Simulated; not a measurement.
Level of theory: DFT PBE, scalar-relativistic, plane waves, PAW. Settings: cutoff 420 eV, Γ-centred meshes spaced at most about 0.3 Å⁻¹, and about 0.25 Å⁻¹ or finer for metals (2π included), Gaussian smearing. Spin is collinear in cells that carry moments; the others ran without spin or lost their moments.

Temperature and zero-point effects are left out.

Task: Which of these relaxed structures of TaTi3N4 is the lowest in energy?
A. (parallel moments up to 0.2 μB) Space group P-6m2 (No. 187), hexagonal, a = 5.834 Å, c = 2.755 Å. Ta is surrounded by 6 N at 2.18 Å, 2 Ta at 2.75 Å and 6 Ti at 2.92 Å; Ti is surrounded by 6 N at 2.15–2.19 Å, 6 Ti at 2.75–2.98 Å and 2 Ta at 2.92 Å; around N on a site of symmetry -6m2 lie 6 Ti at 2.15 Å; N on a site of symmetry mm2 is surrounded by 2 Ta at 2.18 Å and 4 Ti at 2.19 Å.
B. (no moments) Space group P-3m1 (No. 164), trigonal, a = 2.954 Å, c = 10.766 Å. Around Ti on a site of symmetry 3m lie 6 N at 2.15–2.17 Å, 1 Ti at 2.60 Å and 1 Ta at 2.79 Å; Ti on a site of symmetry -3m is surrounded by 6 N at 2.14 Å and 2 Ti at 2.60 Å; Ta has 6 N at 2.24 Å, 2 Ti at 2.79 Å and 6 Ta at 2.95 Å; around N on its first site lie 3 Ti at 2.17 Å and 3 Ta at 2.24 Å; 1 more site not described.

Result: B. The other, A, lies 32 meV/atom higher. Counting N atoms around Ta and Ti (those within 1.25 times the shortest such distance or 1.15 times the sum of covalent radii, 1.27 where that leaves under three): B has Ta 6, Ti 6; A has Ta 6, Ti 6. Both come from invented guesses. The lowest form computed isn't among them: it has Ti and Ta ordered on rock salt sites, space group Pm-3m (No. 221), 9.9 Å³/atom and lies 194 meV/atom below the best shown.

These runs have no spin–orbit coupling, which can matter for Ta. The magnetic state reached may not be the lowest. Cells relaxed within their symmetry can be saddle points. Some structure types and database cells were kept out of the candidates from the start, so a known form may be missing.
